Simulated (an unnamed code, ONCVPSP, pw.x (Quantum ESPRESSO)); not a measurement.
**From atom to crystal: ONCV potential for Th**

ONCVPSP 4.0.1.1 (patched build) input, shortened (lines: element, Z, core and valence counts, functional; n l f; lmax; l rc ep ncon nbas qcut; lloc lpopt rc5 dvloc0; l nproj debl; icmod fcfact rcfact), PBE, scalar-relativistic:

```
  Th 90.00   13    4        4      upf
    1    0    2.00
    2    0    2.00
    2    1    6.00
    3    0    2.00
    3    1    6.00
    3    2   10.00
    4    0    2.00
    4    1    6.00
    4    2   10.00
    4    3   14.00
    5    0    2.00
    5    1    6.00
    5    2   10.00
    6    0    2.00
    6    1    6.00
    6    2    2.00
    7    0    2.00
    3
    0    2.40    0.00    4    9    4.80
    1    3.10    0.00    5    8    5.20
    2    3.55    0.00    4    9    3.40
    3    3.55    0.19    3    7    3.30
    4    5    1.80    0.00
    0    2    1.30
    1    1    3.40
    2    1    2.50
    3    2    3.60
    0    0.00    0.00
```

In the f channel the program set the typed energies aside and used -0.140 Ha.

Atomic tests: cutoffs needed: 8.5 Ha and 10 Ha (the cutoffs (Ha) at which the residual kinetic energy of the hardest occupied pseudo-wave falls to 1 and 0.1 mHa per electron); ghost test: no bound ghost flagged; GHOST(+) flagged for s at 40.2 eV; largest excitation error: +256 meV (all-electron minus pseudo) for 6s2 6p6 6d2 7s0 7p1, out of 4 test configurations.

Crystal test: bcc Th in pw.x 7.5, no spin, 12³ k-points, Fermi–Dirac smearing 0.01 Ry, cutoffs 35/140 Ry. The reference is all-electron LAPW (unnamed code) with the same functional, mesh and smearing; V0 and B0 come from Birch–Murnaghan fits to the pressures at five volumes. Errors are pseudo minus all-electron; Δ is the rms difference of the E(V) curves that follow from these fits, minima aligned, over ±6 % about the mean V0. Mesh and smearing are coarse, so the numbers serve the comparison and aren't converged zero-temperature values; the lattice is a test structure that the element need not adopt.

All-electron: a0 = 4.029 Å (V0 = 32.69 Å³/atom), B0 = 58.8 GPa.

**Question.** How far does the potential miss the all-electron equation of state?

**Answer.** mean pressure error (GPa): +7.00. The pressure does not cross zero within the volumes sampled, so no fit is given. The largest radius (3.55 bohr) exceeds half the bond length (3.30 bohr), so the spheres overlap, which is one possible source of error among others. This is a poor potential for the solid. The generator flags a localised state at positive energy (s at 40 eV).

```
V (Å³/atom)  P all-electron (GPa)  P pseudo (GPa)
     31.235                  2.92           11.62
     32.057                  1.19            8.93
     32.879                 -0.33            6.55
     33.701                 -1.69            4.47
     34.523                 -2.89            2.62
```

**Question.** At the middle volume, how do free energy and pressure move when the wave cutoff is lowered (ecutrho kept at four times it)?

**Answer.**

```tsv
cutoff (Ry)	shift of F (meV/atom)	shift of P (GPa)
16	+344.5	-3.87
21	+86.0	-0.78
28	+9.5	+0.05
```

Input at the middle volume:

```
&control
  calculation='scf', prefix='x', pseudo_dir='./', outdir='./tmp', tstress=.true., disk_io='low'
/
&system
  ibrav=0, nat=1, ntyp=1, ecutwfc=35, ecutrho=140, nbnd=14,
  occupations='smearing', smearing='fd', degauss=0.01
/
&electrons
  conv_thr=1e-09, mixing_beta=0.4, electron_maxstep=70
/
ATOMIC_SPECIES
Th 1.0 Th.UPF
CELL_PARAMETERS angstrom
  -2.01814734 2.01814734 2.01814734
  2.01814734 -2.01814734 2.01814734
  2.01814734 2.01814734 -2.01814734
ATOMIC_POSITIONS crystal
Th 0.0000 0.0000 0.0000
K_POINTS automatic
12 12 12 0 0 0
```

```bash
pw.x < Th.scf.in > Th.scf.out
```

Lines of the output:

```
Message from routine setup:
     using ibrav=0 with symmetry is DISCOURAGED, use correct ibrav instead
     lattice parameter (alat)  =       6.6056  a.u.
     unit-cell volume          =     221.8785 (a.u.)^3
     number of electrons       =        12.00
     number of Kohn-Sham states=           14
     kinetic-energy cutoff     =      35.0000  Ry
     charge density cutoff     =     140.0000  Ry
     scf convergence threshold =      1.0E-09
     Exchange-correlation= PBE
     number of k points=    72  Fermi-Dirac smearing, width (Ry)=  0.0100
     iteration #  1     ecut=    35.00 Ry     beta= 0.40
     c_bands:  1 eigenvalues not converged
     c_bands:  2 eigenvalues not converged
     c_bands:  1 eigenvalues not converged
     c_bands:  3 eigenvalues not converged
     total energy              =     -72.44859100 Ry
     estimated scf accuracy    <       0.00228858 Ry
     iteration #  2     ecut=    35.00 Ry     beta= 0.40
     total energy              =     -72.44867408 Ry
     estimated scf accuracy    <       0.00048058 Ry
     iteration #  3     ecut=    35.00 Ry     beta= 0.40
     total energy              =     -72.44877254 Ry
     estimated scf accuracy    <       0.00002974 Ry
     iteration #  4     ecut=    35.00 Ry     beta= 0.40
     total energy              =     -72.44877774 Ry
     estimated scf accuracy    <       0.00000177 Ry
     iteration #  5     ecut=    35.00 Ry     beta= 0.40
     total energy              =     -72.44877819 Ry
     estimated scf accuracy    <       0.00000015 Ry
     iteration #  6     ecut=    35.00 Ry     beta= 0.40
     total energy              =     -72.44877821 Ry
     estimated scf accuracy    <          7.8E-09 Ry
     iteration #  7     ecut=    35.00 Ry     beta= 0.40
     the Fermi energy is    15.1632 ev
!    total energy              =     -72.44877821 Ry
     estimated scf accuracy    <          6.3E-10 Ry
     smearing contrib. (-TS)   =      -0.00898594 Ry
     The total energy is F=E-TS. E is the sum of the following terms:
     one-electron contribution =      -0.47340346 Ry
     hartree contribution      =       6.09227562 Ry
     xc contribution           =      -9.35329558 Ry
     ewald contribution        =     -68.70536887 Ry
     convergence has been achieved in   7 iterations
          total   stress  (Ry/bohr**3)                   (kbar)     P=       65.54
```

The run at the middle volume (72 k-points, 7 iterations) took about 17 s on one core of a shared host (Neoverse-N1, 64 threads, 124 GiB, load 53).
